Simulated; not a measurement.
**Quasiparticle gap of Ga2AsP (zincblende [001] superlattice)**

Wanted: the gap of Ga2AsP (zincblende [001] superlattice) with a many-body correction, and the time that it takes.

Program: an electronic-structure code. Level of theory: PBEsol, then G0W0 on it, plane waves, PAW. Results are calculated unless marked as measured.

**1. Set-up**

The cell holds 16 atoms: 8 Ga, 4 As and 4 P. Cell: a = 3.926 Å, b = 3.926 Å, c = 22.216 Å, α = 90.0°, β = 90.0°, γ = 90.0°. It derives from GaAs. Regions: GaAs, 8 atoms (4 Ga and 4 As); GaP, 8 atoms (4 Ga and 4 P). The structure's axis is c.

The start is a generated structure, not a measured one.

The logs state that the PAW files were generated under PBE.

**2. Relaxation**

The structure is relaxed first.

This step: DFT, PBEsol, plane waves, PAW; PAW set soft_1.

input.yaml

```yaml
crystal:
  lattice:
    - [3.9259275598, 0.0, 0.0]
    - [0.0, 3.9259275598, 0.0]
    - [0.0, 0.0, 22.2158368689]
  atoms:
    - { symbol: Ga, position: [0.0, 0.0, 0.0301066715] }
    - { symbol: As, position: [0.5, 0.0, 0.0948933285] }
    - { symbol: Ga, position: [0.5, 0.5, 0.1596799856] }
    - { symbol: As, position: [0.0, 0.5, 0.2244666426] }
    - { symbol: Ga, position: [0.0, 0.0, 0.2892532997] }
    - { symbol: As, position: [0.5, 0.0, 0.3540399567] }
    - { symbol: Ga, position: [0.5, 0.5, 0.4188266138] }
    - { symbol: As, position: [0.0, 0.5, 0.4836132708] }
    - { symbol: Ga, position: [0.0, 0.0, 0.5483999279] }
    - { symbol: P, position: [0.5, 0.0, 0.6086132708] }
    - { symbol: Ga, position: [0.5, 0.5, 0.6688266138] }
    - { symbol: P, position: [0.0, 0.5, 0.7290399567] }
    - { symbol: Ga, position: [0.0, 0.0, 0.7892532997] }
    - { symbol: P, position: [0.5, 0.0, 0.8494666426] }
    - { symbol: Ga, position: [0.5, 0.5, 0.9096799856] }
    - { symbol: P, position: [0.0, 0.5, 0.9698933285] }
kpoints:
  mp_grid: { grid: [6, 6, 2] }
hamiltonian:
  xc: pbesol
  pseudopotentials: { kind: paw, paw: { folder: soft_1 }, xc_functional: pbe }
scf:
  occupations: { method: fermi_dirac, width: 0.02 }
relax:
  f_tol: 0.015
  max_steps: 100
  cell: {}
output:
  write_density: true
  write_potential: true
  elf: true
  volumetric_format: npy
```

Command:

```bash
> dft run input.yaml --threads 8 --pin off --max-ram 17510MiB --backend cpu --events-out ev --progress --plain --runs-dir out
```

Numbers of over 12 decimals in the logs are rounded to 6 here.

The log of the run:

```text
Engine: dft, aarch64-unknown-linux-gnu
Pseudopotentials: kind: paw
Pseudopotential: Ga, paw, valence charge 13, recommended cutoff 420 eV (normal), soft_1/Ga.paw
Pseudopotential: As, paw, valence charge 15, recommended cutoff 420 eV (normal), soft_1/As.paw
Pseudopotential: P, paw, valence charge 5, recommended cutoff 420 eV (normal), soft_1/P.paw
Functional definition: PBEsol
  exchange = pbesol_x
  correlation = pbesol_c
Crystal: 16 atoms, lattice volume = 342.411 Å³
Basis set: ecut = 420 eV, 6779 PW (Γ), exchange–correlation on 54×54×300 points (8 copies of the dense FFT grid, shifted against one another)
Bands: 111, of which v1, the nominal top of the filled ones, is band 92 counted from 1 (91 counted from 0)
Symmetry: 8 space group operations
Space group: P-4m2 (ITA 115), of the structure as read, at distance tolerance 7.0e-5 Å
k-points: 20 of 72
Non-local potential: Ga, projectors of the file, l = 0: 2, l = 1: 2, l = 2: 3, l = 3: 1
Non-local potential: As, projectors of the file, l = 0: 2, l = 1: 2, l = 2: 3, l = 3: 1
Non-local potential: P, projectors of the file, l = 0: 2, l = 1: 2, l = 2: 1
PAW form: soft (Blöchl's): semilocal exchange-correlation on the pseudo side does not see the compensation charge
PAW frozen core: Ga, regenerated for the run's functional, and the local potential with it (the file was generated under x = pbe(κ = 0.804, μ = 0.219515), c = pbe(β = 0.066725))
PAW frozen core: As, regenerated for the run's functional, and the local potential with it (the file was generated under x = pbe(κ = 0.804, μ = 0.219515), c = pbe(β = 0.066725))
PAW frozen core: P, regenerated for the run's functional, and the local potential with it (the file was generated under x = pbe(κ = 0.804, μ = 0.219515), c = pbe(β = 0.066725))
PAW one-centre angular grid: Ga, 590 points (default); XC on 64 Gauss nodes
PAW one-centre angular grid: As, 590 points (default); XC on 64 Gauss nodes
PAW one-centre angular grid: P, 110 points (default); XC on 64 Gauss nodes
Initial density: superposition of atomic densities (chi_scale 0.1, normalization cell, long waves 33 % of neutral atoms (reshape's long-wave potential 1.33 eV rms, cloud 2.41 Å wide))
Initial wavefunctions: pseudopotential atomic-orbital guess
Functional: x = pbesol(κ = 0.804, μ = 0.123457), c = pbesol(β = 0.046)
SCF iter   1: F=—  HF=-52165.372247 eV  |F-HF|=—  |Δ(HF+E_count)|=         —  Δρ=4.41e-2  dr2=1.82e1  ethr=3.10e-3  ⟨swp⟩=7.0  Hψ=8938  notcnv=0  defer=20
preconditioner: auto → Resta (q_TF=auto, 2.460 Å⁻¹)  ε∞=3.9  [insulator: Δε(μ)=0.069 eV  Ē_g=14.051 eV  σ=0.020 eV  W_gap=0.69  n_scr=96 (ndim 8)  ℏωp=24.1 eV  f_vac=0.000  D(μ)=2.48/eV (n_scr^D=8)  ε∞_Penn≈3.9]
SCF iter   2: F=—  HF=-52164.061706 eV  |F-HF|=—  |Δ(HF+E_count)|=    1.31e0  Δρ=2.57e-2  dr2=2.56e0  ethr=3.10e-3  ⟨swp⟩=2.1  Hψ=2707  notcnv=0  defer=221
SCF iter   3: F=—  HF=-52163.644254 eV  |F-HF|=—  |Δ(HF+E_count)|=   4.17e-1  Δρ=4.90e-3  dr2=8.86e-1  ethr=1.39e-3  ⟨swp⟩=2.0  Hψ=2724  notcnv=0  defer=230
SCF iter   4: F=—  HF=-52163.570772 eV  |F-HF|=—  |Δ(HF+E_count)|=   7.35e-2  Δρ=2.25e-3  dr2=1.57e-1  ethr=4.82e-4  ⟨swp⟩=2.8  Hψ=2301  notcnv=0  defer=230
SCF iter   5: F=—  HF=-52163.565340 eV  |F-HF|=—  |Δ(HF+E_count)|=   5.43e-3  Δρ=1.84e-3  dr2=3.81e-2  ethr=8.52e-5  ⟨swp⟩=2.6  Hψ=4192  notcnv=0  defer=227
SCF iter   6: F=—  HF=-52163.557058 eV  |F-HF|=—  |Δ(HF+E_count)|=   8.28e-3  Δρ=3.81e-4  dr2=7.04e-4  ethr=2.07e-5  ⟨swp⟩=3.2  Hψ=3698  notcnv=0  defer=227
SCF iter   7: F=—  HF=-52163.557048 eV  |F-HF|=—  |Δ(HF+E_count)|=   9.59e-6  Δρ=9.97e-5  dr2=6.96e-5  ethr=3.83e-7  ⟨swp⟩=2.0  Hψ=3833  notcnv=0  defer=227
SCF iter   8: F=—  HF=-52163.557121 eV  |F-HF|=—  |Δ(HF+E_count)|=   7.30e-5  Δρ=5.01e-5  dr2=8.51e-6  ethr=3.78e-8  ⟨swp⟩=2.0  Hψ=4016  notcnv=0  defer=227
SCF iter   9: F=—  HF=-52163.557123 eV  |F-HF|=—  |Δ(HF+E_count)|=   1.65e-6  Δρ=1.31e-5  dr2=4.26e-7  ethr=4.63e-9  ⟨swp⟩=2.0  Hψ=3833  notcnv=0  defer=227
SCF iter  10: F=—  HF=-52163.557123 eV  |F-HF|=—  |Δ(HF+E_count)|=   4.61e-7  Δρ=6.35e-6  dr2=9.80e-8  ethr=5.43e-11  ⟨swp⟩=10.4  Hψ=18015  notcnv=0
SCF iter  11: F=-52163.557123 eV  HF=-52163.557123 eV  |F-HF|=7.76e-9  |Δ(HF+E_count)|=   8.25e-8  Δρ=2.76e-6  dr2=1.72e-8  ethr=5.32e-11  ⟨swp⟩=8.9  Hψ=15491  notcnv=0
SCF 1 converged in 11 iterations: F = -52163.557123 eV  dr2 = 1.72e-8
  greatest PAW one-centre occupation: 0.999 electrons in one spin orbital (limit 2), on the As atom at site 5 (counted from 0), in its partial waves of l = 2
relax step   1: F+E_penalty+E_count = -52163.55712341 eV  Δ(F+E_penalty+E_count) = +0.000e0 eV  max|allowed force component| = 1.521e-2 eV/Å  Δτ_max = 0.0000 Å  P = -0.190 GPa  Ω = 342.411 Å³  (11 SCF iters, dr2 threshold 1.00e-7 eV, accepted)
[...]
relax step   2: F+E_penalty+E_count = -52163.55813534 eV  Δ(F+E_penalty+E_count) = -1.012e-3 eV  max|allowed force component| = 5.295e-3 eV/Å  Δτ_max = 0.0024 Å  P = -0.036 GPa  Ω = 341.717 Å³  energy of the carried Pulay correction = +1.129e-4 eV  (5 SCF iters, dr2 threshold 2.61e-7 eV, accepted)
[...]
relax step   3: F+E_penalty+E_count = -52163.55825244 eV  Δ(F+E_penalty+E_count) = -1.171e-4 eV  max|allowed force component| = 1.009e-3 eV/Å  Δτ_max = 0.0008 Å  P = -0.004 GPa  Ω = 341.575 Å³  energy of the carried Pulay correction = +1.359e-4 eV  (5 SCF iters, dr2 threshold 1.00e-8 eV, accepted)
[...]
relax step   4: F+E_penalty+E_count = -52163.55811179 eV  Δ(F+E_penalty+E_count) = +1.407e-4 eV  max|allowed force component| = 1.003e-3 eV/Å  Δτ_max = 0.0000 Å  P = -0.004 GPa  Ω = 341.575 Å³  stress off target by 4.65e-3 GPa  SCF on the basis re-selected at this cell (its energy is not comparable with the rows above)  (5 SCF iters)
basis re-selected at this cell: Δ(F+E_penalty+E_count) = +1.407e-4 eV, ΔP = -0.000 GPa vs the last step (what re-selecting the basis moved, of the pressure what is left beyond the Pulay correction that the steps carried, after the strain that the cell walked since its last selection, with what the two solves' SCF thresholds leave and, on support functions, any second-order correction that the steps lacked; it is no m [...]
SCF converged after 5 iterations
Free energy (F): -52163.558112 eV
Harris-Foulkes:  -52163.558112 eV  (|F-HF|=1.46e-11)
Internal energy: -52163.558112 eV  (E = F + TS)
E sigma→0 (E₀):  -52163.558112 eV
Fermi energy:    8.027397 eV
--- Per-component energies (eV) ---
  E_band       = -1536.071955
  E_kinetic    = 1562.464990
  E_local      = -27626.347168  (includes V_loc(G=0)·N_el)
  E_nonlocal   = -2173.131979
  E_hartree    = 15716.692034
  E_xc         = -1072.154028
  E_vxc        = -988.941942  (∫ρ·V_xc dr)
  E_paw        = -25675.607899  (= ΣΔE_a)
  E_vpaw       = -3743.497553  (= ΣTr[D̂ρ^β])
  E_aug_tail   = -0.001638  (compensation charges beyond the density's cutoff)
  E_ewald      = -12906.426361
  E_core_change = 10.953938  (= ΣΔE_core)
  E_smearing   = -0.000000  (= −TS)
  E_closure    = 0.000000  (closes the sum)
  Σ components = -52163.558112   (vs F -52163.558112, Δ=0.00e0)
--- Forces (eV/Å), atoms counted from 1 ---
  atom   1  Ga     0.00000000    -0.00000000    -0.00034685
  atom   2  As     0.00000000    -0.00000000     0.00066022
  atom   3  Ga     0.00000000    -0.00000000    -0.00013552
  atom   4  As     0.00000000    -0.00000000     0.00024302
  atom   5  Ga     0.00000000    -0.00000000    -0.00000000
  atom   6  As     0.00000000    -0.00000000    -0.00024302
  atom   7  Ga     0.00000000    -0.00000000     0.00013552
  atom   8  As     0.00000000    -0.00000000    -0.00066022
  atom   9  Ga     0.00000000    -0.00000000     0.00034685
  atom  10  P      0.00000000    -0.00000000    -0.00100347
  atom  11  Ga     0.00000000    -0.00000000     0.00029552
  atom  12  P      0.00000000    -0.00000000    -0.00033524
  atom  13  Ga     0.00000000    -0.00000000    -0.00000000
  atom  14  P      0.00000000    -0.00000000     0.00033524
  atom  15  Ga     0.00000000    -0.00000000    -0.00029552
  atom  16  P      0.00000000    -0.00000000     0.00100347
  max |Σ_I F_I| component: 6.70e-16 eV/Å
--- Stress (GPa, compression-positive) ---
       -0.004653       0.000000       0.000000
        0.000000      -0.004653       0.000000
        0.000000       0.000000      -0.002038
  P = ⅓ Tr σ = -0.0038 GPa (-0.038 kbar)
--- Band table (eV; the first three rows and the last of 20) ---
  k-point 0: bands = [... 88 lower, 6.8363, 7.4436, 7.5224, 7.5224, 8.5178, 8.6723, 8.6733, 8.9321, ... 15 higher]
  k-point 1: bands = [... 88 lower, 7.1220, 7.1220, 7.4349, 7.4349, 8.6591, 8.6689, 8.9878, 9.0890, ... 15 higher]
  k-point 2: bands = [... 88 lower, 6.8537, 6.9513, 6.9595, 7.4292, 9.0018, 9.3340, 9.4527, 9.4901, ... 15 higher]
  k-point 19: bands = [... 88 lower, 4.6118, 4.6357, 4.6697, 4.6697, 9.1293, 9.1293, 9.2634, 9.2634, ... 15 higher]
--- Relaxed structure (3 steps of the walk, 3 accepted, 1 SCFs on fresh bases) ---
  F+E_penalty+E_count = -52163.55811179 eV   max|allowed force component| = 1.003e-3 eV/Å   (the final SCF, on the basis selected at the relaxed cell)
  cell:  # Å, volume = 341.5754 Å³
    - [3.926713, 0.0, 0]
    - [0.0, 3.926713, 0.0]
    - [0, 0.0, 22.152778]
  atoms:
    - { symbol: Ga, position: [0, 0.0, 0.029991] }
    - { symbol: As, position: [0.5, 0.0, 0.094820] }
    - { symbol: Ga, position: [0.5, 0.5, 0.159562] }
    - { symbol: As, position: [0, 0.5, 0.224407] }
    - { symbol: Ga, position: [0, 0.0, 0.289253] }
    - { symbol: As, position: [0.5, 0.0, 0.354099] }
    - { symbol: Ga, position: [0.5, 0.5, 0.418945] }
    - { symbol: As, position: [0, 0.5, 0.483686] }
    - { symbol: Ga, position: [0, 0.0, 0.548515] }
    - { symbol: P, position: [0.5, 0.0, 0.608697] }
    - { symbol: Ga, position: [0.5, 0.5, 0.668945] }
    - { symbol: P, position: [0, 0.5, 0.729096] }
    - { symbol: Ga, position: [0, 0.0, 0.789253] }
    - { symbol: P, position: [0.5, 0.0, 0.849410] }
    - { symbol: Ga, position: [0.5, 0.5, 0.909562] }
    - { symbol: P, position: [0, 0.5, 0.969809] }
```

Run time: 41 s. Hardware: 8 threads of Arm Neoverse V2, shared host; peak memory 1.9 GiB; 5.3 min of CPU time.

Relaxation path:

| step | energy less that of the first step (eV) | largest force component (eV/Å) | pressure (GPa) | volume (Å³) |
| --- | --- | --- | --- | --- |
| 1 | 0.0000 | 0.0152 | -0.19 | 342.41 |
| 2 | -0.0010 | 0.0053 | -0.04 | 341.72 |
| 3 | -0.0011 | 0.0010 | 0.00 | 341.58 |
| 4* | -0.0010 | 0.0010 | 0.00 | 341.58 |

Relaxation steps marked * repeat the geometry before them on a plane-wave basis chosen anew for their cell, so energy and pressure can jump there.

Forces are held to the 8 operations that the run works with; a distortion that breaks them can't arise in this run.

| cell as run | before | after | change |
| --- | --- | --- | --- |
| a (Å) | 3.926 | 3.927 | +0.0 % |
| b (Å) | 3.926 | 3.927 | +0.0 % |
| c (Å) | 22.216 | 22.153 | -0.3 % |
| volume (Å³/atom) | 21.40 | 21.35 | -0.2 % |

**3. Bands along the symmetry lines**

Levels along a band path and on the mesh show where this functional puts the band edges.

input.yaml

```yaml
crystal:
  lattice:
    - [3.9267132076, 0.0, 0.0]
    - [0.0, 3.9267132076, 0.0]
    - [0.0, 0.0, 22.1527784716]
  atoms:
    - { symbol: Ga, position: [0.0, 0.0, 0.0299911296] }
    - { symbol: As, position: [0.5, 0.0, 0.0948201336] }
    - { symbol: Ga, position: [0.5, 0.5, 0.1595617726] }
    - { symbol: As, position: [0.0, 0.5, 0.2244072261] }
    - { symbol: Ga, position: [0.0, 0.0, 0.2892532997] }
    - { symbol: As, position: [0.5, 0.0, 0.3540993733] }
    - { symbol: Ga, position: [0.5, 0.5, 0.4189448268] }
    - { symbol: As, position: [0.0, 0.5, 0.4836864657] }
    - { symbol: Ga, position: [0.0, 0.0, 0.5485154698] }
    - { symbol: P, position: [0.5, 0.0, 0.6086973828] }
    - { symbol: Ga, position: [0.5, 0.5, 0.668944743] }
    - { symbol: P, position: [0.0, 0.5, 0.7290964393] }
    - { symbol: Ga, position: [0.0, 0.0, 0.7892532997] }
    - { symbol: P, position: [0.5, 0.0, 0.84941016] }
    - { symbol: Ga, position: [0.5, 0.5, 0.9095618564] }
    - { symbol: P, position: [0.0, 0.5, 0.9698092166] }
kpoints:
  mp_grid: { grid: [6, 6, 2] }
  band_path:
    path:
      - [[0.0, 0.0, 0.0], [0.0, 0.5, 0.0], [0.5, 0.5, 0.0], [0.0, 0.0, 0.0], [0.0, 0.0, 0.5], [0.0, 0.5, 0.5], [0.5, 0.5, 0.5], [0.0, 0.0, 0.5]]
      - [[0.0, 0.5, 0.0], [0.0, 0.5, 0.5]]
      - [[0.5, 0.5, 0.0], [0.5, 0.5, 0.5]]
    npoints: 10
hamiltonian:
  xc: pbesol
  pseudopotentials: { kind: paw, paw: { folder: soft_1 }, xc_functional: pbe }
scf:
  occupations: { method: fermi_dirac, width: 0.02 }
  n_extra_bands: 9
output:
  eigenvalues: true
  forces: true
  stress: true
  write_density: true
  write_potential: true
  elf: true
  volumetric_format: npy
```

The log of the run:

```text
[...]
Crystal: 16 atoms, lattice volume = 341.575 Å³
Basis set: ecut = 420 eV, 6707 PW (Γ), exchange–correlation on 54×54×300 points (8 copies of the dense FFT grid, shifted against one another)
Bands: 101, of which v1, the nominal top of the filled ones, is band 92 counted from 1 (91 counted from 0)
Symmetry: 8 space group operations
[...]
k-points: 20 of 72
[...]
SCF iter   1: F=—  HF=-52165.384253 eV  |F-HF|=—  |Δ(HF+E_count)|=         —  Δρ=4.42e-2  dr2=1.83e1  ethr=3.10e-3  ⟨swp⟩=7.0  Hψ=8227  notcnv=0
[...]
SCF iter  10: F=-52163.558112 eV  HF=-52163.558112 eV  |F-HF|=1.65e-8  |Δ(HF+E_count)|=   2.87e-7  Δρ=4.09e-6  dr2=3.56e-8  ethr=5.43e-11  ⟨swp⟩=18.2  Hψ=17649  notcnv=0
SCF 1 converged in 10 iterations: F = -52163.558112 eV  dr2 = 3.56e-8
[...]
NSCF: frozen V_eff on 93 k-points
SCF converged after 10 iterations
Free energy (F): -52163.558112 eV
[...]
Internal energy: -52163.558112 eV  (E = F + TS)
E sigma→0 (E₀):  -52163.558112 eV
Fermi energy:    8.027384 eV
[...]
--- Forces (eV/Å), atoms counted from 1 ---
  atom   1  Ga    -0.00000000    -0.00000000    -0.00035861
  atom   2  As    -0.00000000     0.00000000     0.00065908
  atom   3  Ga    -0.00000000     0.00000000    -0.00014765
  atom   4  As    -0.00000000    -0.00000000     0.00024327
  atom   5  Ga    -0.00000000    -0.00000000     0.00000000
  atom   6  As    -0.00000000     0.00000000    -0.00024327
  atom   7  Ga    -0.00000000     0.00000000     0.00014765
  atom   8  As    -0.00000000    -0.00000000    -0.00065908
  atom   9  Ga    -0.00000000    -0.00000000     0.00035861
  atom  10  P     -0.00000000    -0.00000000    -0.00099421
  atom  11  Ga    -0.00000000     0.00000000     0.00030350
  atom  12  P     -0.00000000     0.00000000    -0.00032849
  atom  13  Ga    -0.00000000     0.00000000     0.00000000
  atom  14  P     -0.00000000     0.00000000     0.00032849
  atom  15  Ga    -0.00000000     0.00000000    -0.00030350
  atom  16  P     -0.00000000     0.00000000     0.00099421
  max |Σ_I F_I| component: 9.38e-16 eV/Å
--- Stress (GPa, compression-positive) ---
       -0.004683       0.000000       0.000000
        0.000000      -0.004683       0.000000
        0.000000       0.000000      -0.002068
  P = ⅓ Tr σ = -0.0038 GPa (-0.038 kbar)
--- Band table (eV; the first three rows and the last of 20) ---
  k-point 0: bands = [... 88 lower, 6.8363, 7.4436, 7.5224, 7.5224, 8.5178, 8.6723, 8.6733, 8.9321, ... 5 higher]
  k-point 1: bands = [... 88 lower, 7.1220, 7.1220, 7.4348, 7.4348, 8.6591, 8.6689, 8.9878, 9.0890, ... 5 higher]
  k-point 2: bands = [... 88 lower, 6.8536, 6.9513, 6.9594, 7.4291, 9.0018, 9.3340, 9.4527, 9.4901, ... 5 higher]
  k-point 19: bands = [... 88 lower, 4.6117, 4.6357, 4.6696, 4.6696, 9.1293, 9.1293, 9.2634, 9.2634, ... 5 higher]
```

It took 38 s on 8 threads; peak memory 3.2 GiB.

Numbers from this step:

- pressure: -0.003811 GPa
- filled bands: 92
- gap: 0.9954 eV
- valence top at: Γ
- conduction bottom at: Γ
- least direct gap: 0.9954 eV

Over mesh and path the gap is 0.995 eV, direct, at k = Γ.

Electronic bands along the path, in eV, zero at the top of the highest nominally filled band:

| point | band 89 | band 90 | band 91 | band 92 | band 93 | band 94 | band 95 | band 96 |
| --- | --- | --- | --- | --- | --- | --- | --- | --- |
| Γ | -0.69 | -0.08 | 0.00 | 0.00 | 1.00 | 1.15 | 1.15 | 1.41 |
| halfway | -0.75 | -0.75 | -0.68 | -0.22 | 1.62 | 1.64 | 1.74 | 2.04 |
| X | -0.98 | -0.97 | -0.94 | -0.94 | 1.16 | 1.16 | 2.18 | 2.19 |
| halfway | -2.12 | -2.12 | -2.02 | -2.01 | 2.14 | 2.15 | 2.17 | 2.17 |
| M | -2.77 | -2.77 | -2.76 | -2.76 | 1.36 | 1.36 | 1.58 | 1.58 |
| halfway | -1.42 | -1.40 | -1.28 | -1.25 | 1.92 | 2.77 | 2.80 | 3.05 |
| Γ | -0.69 | -0.08 | 0.00 | 0.00 | 1.00 | 1.15 | 1.15 | 1.41 |
| halfway | -0.51 | -0.32 | -0.04 | -0.04 | 1.14 | 1.15 | 1.23 | 1.44 |
| Z | -0.40 | -0.40 | -0.09 | -0.09 | 1.14 | 1.15 | 1.47 | 1.57 |
| halfway | -1.06 | -1.04 | -0.57 | -0.24 | 1.72 | 1.82 | 1.87 | 2.04 |
| R | -0.98 | -0.97 | -0.94 | -0.94 | 1.50 | 1.50 | 1.57 | 1.57 |
| halfway | -2.08 | -2.08 | -1.99 | -1.99 | 2.20 | 2.20 | 2.29 | 2.29 |
| A | -2.91 | -2.89 | -2.85 | -2.85 | 1.61 | 1.61 | 1.74 | 1.74 |
| halfway | -1.66 | -1.64 | -1.21 | -1.17 | 2.26 | 2.27 | 2.85 | 2.86 |
| Z | -0.40 | -0.40 | -0.09 | -0.09 | 1.14 | 1.15 | 1.47 | 1.57 |
| jump to X | -0.98 | -0.97 | -0.94 | -0.94 | 1.16 | 1.16 | 2.18 | 2.19 |
| halfway | -0.98 | -0.97 | -0.94 | -0.94 | 1.27 | 1.27 | 1.87 | 1.87 |
| R | -0.98 | -0.97 | -0.94 | -0.94 | 1.50 | 1.50 | 1.57 | 1.57 |
| jump to M | -2.77 | -2.77 | -2.76 | -2.76 | 1.36 | 1.36 | 1.58 | 1.58 |
| halfway | -2.81 | -2.81 | -2.80 | -2.80 | 1.43 | 1.43 | 1.67 | 1.67 |
| A | -2.91 | -2.89 | -2.85 | -2.85 | 1.61 | 1.61 | 1.74 | 1.74 |

ELF in the ca plane at fractional y = 0.000, with atoms of Ga and As and P within 0.2 Å of it. It is the smooth field of the valence electrons, not physical close to the nuclei.

Ten even steps from '0' (0.01) to '9' (0.90), each cell a mean:
```
12210023321000002220002331000002220012321000
12222246754200001222224775210001222235764200
01223578766420000122369987631000122479987520
00024775346641000012589646762000013799547751
00014662015652000002686003873100003785005862
00014773125651000002688304873000013797116862
00124687666531000012589977751000013699877641
01222368765310001222247986420001222357976310
12210124542000001221013453100002221023542100
22200012210000002220102221000012210002220000
```
Columns run along c (16.0 Å, from fractional 0.22 to 0.94 of the cell), rows up along a (3.9 Å). Atoms in or near the plane, at fractional coordinates: Ga at (0.29, 0.00), As at (0.35, 0.50), Ga at (0.55, 0.00), P at (0.61, 0.50), Ga at (0.79, 0.00), P at (0.85, 0.50).

Valence density in the ca plane at fractional y = 0.000, with atoms of Ga and As and P within 0.2 Å of it. It is the smooth field of the valence electrons, not physical close to the nuclei.

Ten steps, logarithmic in the rise over the least value, from '0' (0 e/Å³) to '9' (36 e/Å³), each cell a mean:
```
00258731000000000026862100000000137852000000
00123211100000000012321110000000012321100000
00001112211000000000112211000000001112211000
00000124652100000000012212100000000112211100
00000127984100000000012101210000000112012100
00000126873100000000012111110000000112112100
00000122331000000000112221100000000112221100
00011111110000000001111111000000001111110000
00135521000000000014642100000000025531100000
00269831000000000127983100000000138962000000
```
Columns run along c (16.0 Å, from fractional 0.22 to 0.94 of the cell), rows up along a (3.9 Å). Atoms in or near the plane, at fractional coordinates: Ga at (0.29, 0.00), As at (0.35, 0.50), Ga at (0.55, 0.00), P at (0.61, 0.50), Ga at (0.79, 0.00), P at (0.85, 0.50).

(Continued in part 2 of 2.)

[Paths, hosts, dates, memory and timing lines, banners, echoed tables and standing remarks are left out of the program output.]

[Logs are printed without paths, hosts, clocks, repeated set-up lines and the standing remarks that a program may print on its own settings, such as how far it seeks lower states.]

[Runs of the session that timed out or met a known fault of the program may be left out.]

[Cells called generated may have been cut or substituted from an entry of the Crystallography Open Database or the Materials Project.]

[Hosts, paths, dates, database ids (printed as entryN), source tags and the programs' standing remarks are cut or masked in the printed files.]

[Where an RPA ε∞ is given, it is that of the G0W0 mesh and is not shown converged in it. Names of k-points follow the symmetry that the program found, which can be lower than the space group named. Band edges on a path are those of the sampled points; other points can move an edge, and change direct to indirect where valleys lie close.]

[Hybrid gaps are those of their k-mesh and are not shown converged in it.]
